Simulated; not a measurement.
The calculation used DFT PBE, scalar-relativistic, plane waves, PAW. Several structures of NbAl₄F₃ from a search were relaxed, and the powder pattern of one of them was computed from 10° to 70° in 2θ (λ = 1.5406 Å).

Cu Kα1 powder pattern (kinematic, no thermal factors).
| 2θ (°) | relative intensity |
| --- | --- |
| 15.44 | 100 |
| 23.25 | 25 |
| 24.12 | 1 |
| 25.35 | 82 |
| 28.76 | 12 |
| 31.18 | 13 |
| 33.75 | 20 |
| 34.37 | 8 |
| 35.27 | 21 |
| 37.88 | 89 |
| 39.25 | 11 |
| 39.80 | 17 |
| 41.91 | 30 |
| 46.60 | 6 |
| 47.08 | 28 |
| 47.54 | 12 |
| 49.39 | 34 |
| 50.07 | 8 |
| 52.06 | 15 |
| 53.14 | 6 |
| 54.00 | 10 |
| 55.27 | 8 |
| 56.10 | 1 |
| 56.32 | 16 |
| 58.16 | 4 |
| 59.57 | 7 |
| 59.97 | 2 |
| 61.16 | 7 |
| 61.94 | 7 |
| 64.83 | 10 |
| 65.22 | 8 |
| 67.47 | 4 |

Task: Which structure gives it?
1.

```
Al Nb F
1.0
     2.85901    0.00000    0.00000
     0.00000    3.71563    6.63763
     0.00000   -3.71563    6.63763
Al Nb F
4 1 3
Direct
  0.50000 0.40303 0.40303
  0.00000 0.31581 0.96681
  0.00000 0.96681 0.31581
  0.50000 0.75993 0.75993
  0.00000 0.58131 0.58131
  0.00000 0.85024 0.85024
  0.50000 0.13348 0.48940
  0.50000 0.48940 0.13348
```

2.

```
Al Nb F
1.0
     3.68741    0.00000    0.00000
     0.00000    3.68741    0.00000
     0.00000    0.00000   11.46660
Al Nb F
4 1 3
Direct
  0.00000 0.00000 0.03740
  0.00000 0.00000 0.69037
  0.00000 0.50000 0.48183
  0.50000 0.00000 0.48183
  0.50000 0.50000 0.65459
  0.00000 0.00000 0.18211
  0.00000 0.50000 0.00094
  0.50000 0.00000 0.00094
```

3.

```
Al Nb F
1.0
     2.84093   -4.08593    0.00000
     2.84093    4.08593    0.00000
    -0.91884    0.00000    5.80203
Al Nb F
4 1 3
Direct
  0.85061 0.35118 0.32431
  0.35118 0.85061 0.32431
  0.32044 0.32044 0.10428
  0.90099 0.90099 0.63587
  0.82643 0.82643 0.17505
  0.21592 0.21592 0.78975
  0.65841 0.95477 0.82855
  0.95477 0.65841 0.82855
```

Result: 2. Its strongest line, at 2θ = 15.44°, has d = λ/(2 sin θ) = 5.733 Å and is the (0 0 2) reflection of the conventional P4mm cell with a = 3.687 Å, c = 11.467 Å. The others have their strongest lines at 13.6° (Amm2); 19.2° (Cm). In energy it is the lowest of those shown.

These are computed cells and needn't be stable.

Cost: 3 of the runs behind this (PBE cell relaxation; inputs of 8 atoms) needed 3.7 to 7.5 min of wall time each, on one thread of Arm Neoverse V1. Launch command: `dft run input.yaml --threads 1 --pin off --max-ram 2560MiB --backend cpu --events-out ev --progress --plain --runs-dir out`. The hosts were shared, and the program was a development build.
